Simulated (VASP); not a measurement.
# HfMgN2 (II-IV-N2 ordering on rocksalt lattice): one PBE single-point calculation in two programs

```yaml
crystal:
  lattice:
    - [1.59073, 0.91841, 5.11717]
    - [-1.59073, 0.91841, 5.11717]
    - [0.00000, -1.83681, 5.11717]
  atoms:
    - { symbol: Mg, position: [0.00000, 0.00000, 0.00000] }
    - { symbol: Hf, position: [0.50000, 0.50000, 0.50000] }
    - { symbol: N, position: [0.24562, 0.24562, 0.24562] }
    - { symbol: N, position: [0.75438, 0.75438, 0.75438] }
```

Each program uses its own PAW datasets. VASP's cell holds 22 valence electrons and the unnamed code's 46. The unnamed code's stress includes a Pulay correction; VASP's doesn't. The unnamed code solved a whole band path, VASP its corner points and band edges.

Cutoffs: 520 eV in VASP, 420 eV in the unnamed code. k meshes: 10×10×10 and 10×10×10.

```tsv
	VASP	unnamed code
gap between bands v and c	1.23 eV	1.18 eV
least direct gap	2.36 eV	2.33 eV
pressure	2.1 GPa	3.8 GPa
largest force	0.02 eV/Å	0.13 eV/Å
```

Band v is the last that the valence electrons fill when counted band by band, and c is the next. Levels in eV from the top of v, the unnamed code:

```
point    v−1      v     c   c+1
    Γ   0.00   0.00  3.47  3.47
    L  -1.45  -0.77  2.47  6.17
   B1  -1.90  -1.20  3.77  4.42
    B  -1.90  -1.20  3.77  4.42
    Z  -0.28  -0.28  3.59  3.59
    X  -2.05  -1.25  3.81  4.92
    Q  -2.05  -1.25  3.81  4.92
    F  -1.17  -1.15  1.18  6.28
```

VASP:

| point | v−1 | v | c | c+1 |
| --- | --- | --- | --- | --- |
| Γ | 0.00 | 0.00 | 3.52 | 3.52 |
| L | -1.41 | -0.75 | 2.53 | 6.23 |
| B1 | -1.85 | -1.15 | 3.81 | 4.46 |
| B | -1.85 | -1.15 | 3.81 | 4.46 |
| Z | -0.28 | -0.28 | 3.64 | 3.64 |
| X | -2.00 | -1.19 | 3.85 | 4.96 |
| Q | -2.00 | -1.19 | 3.85 | 4.96 |
| F | -1.16 | -1.13 | 1.23 | 6.34 |

Forces (eV/Å), VASP:

| atom | Fx | Fy | Fz |
| --- | --- | --- | --- |
| Mg | 0.000 | 0.000 | 0.000 |
| Hf | 0.000 | 0.000 | 0.000 |
| N | 0.000 | 0.000 | 0.021 |
| N | 0.000 | 0.000 | -0.021 |

unnamed code:

```
atom     Fx     Fy      Fz
  Mg  0.000  0.000   0.000
  Hf  0.000  0.000   0.000
   N  0.000  0.000   0.131
   N  0.000  0.000  -0.131
```

Run time: the PBE single point behind this (4 atoms in its input) took 3.8 min of wall time on one MPI rank of Intel Xeon Platinum 8488C. The command was `mpirun -np 1 vasp_std`. The host was shared with other jobs, which can slow a run.
